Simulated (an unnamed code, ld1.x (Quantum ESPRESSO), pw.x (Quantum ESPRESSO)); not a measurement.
Equation-of-state test of one TM potential (Re (Z = 75))

Re, norm-conserving Troullier–Martins (Kleinman–Bylander form), made with ld1.x (Quantum ESPRESSO) 7.5 (PBE, scalar-relativistic). Core [Xe] 4f14, reference 5d5 6s2 6p0. Waves: 6s (bound): rc 2.80 bohr; 5d (bound): rc 2.10 bohr; 6p (bound, empty): rc 3.70 bohr. Local part: the p channel. Core correction: none.

Crystal test: fcc Re in pw.x 7.5, no spin, 14³ k-points, Fermi–Dirac smearing 0.01 Ry, cutoffs 50/200 Ry. The reference is all-electron LAPW (unnamed code) with the same functional, mesh and smearing; V0 and B0 come from Birch–Murnaghan fits to the pressures at five volumes. Errors are pseudo minus all-electron; Δ is the rms difference of the E(V) curves that follow from these fits, minima aligned, over ±6 % about the mean V0. Mesh and smearing are coarse, so the numbers serve the comparison and aren't converged zero-temperature values; the lattice is a test structure that the element need not adopt.

All-electron: a0 = 3.916 Å (V0 = 15.01 Å³/atom), B0 = 359.1 GPa.

Q: How far does the potential miss the all-electron equation of state?

A: mean pressure error (GPa): +44.54. The pressure does not cross zero within the volumes sampled, so no fit is given. The largest radius (3.70 bohr) exceeds half the bond length (2.62 bohr), so the spheres overlap, which is one possible source of error among others. This is a poor potential for the solid. Atomic configuration tests: 1 of 7 tests not solved or not reliable.

```csv
V (Å³/atom),P all-electron (GPa),P pseudo (GPa)
14.246,21.20,74.82
14.621,10.13,58.68
14.996,0.45,44.50
15.371,-8.00,32.05
15.746,-15.36,21.10
```

Q: At the middle volume, how do free energy and pressure move when the wave cutoff is lowered (ecutrho kept at four times it)?

A:

```csv
cutoff (Ry),shift of F (meV/atom),shift of P (GPa)
22,+2201.4,-88.95
30,+151.1,-11.30
40,+1.8,-0.18
```

The run at the middle volume (104 k-points, 7 iterations) took about 7.6 s on one core of a shared host (Neoverse-V1, 32 threads, 247 GiB, load 26).
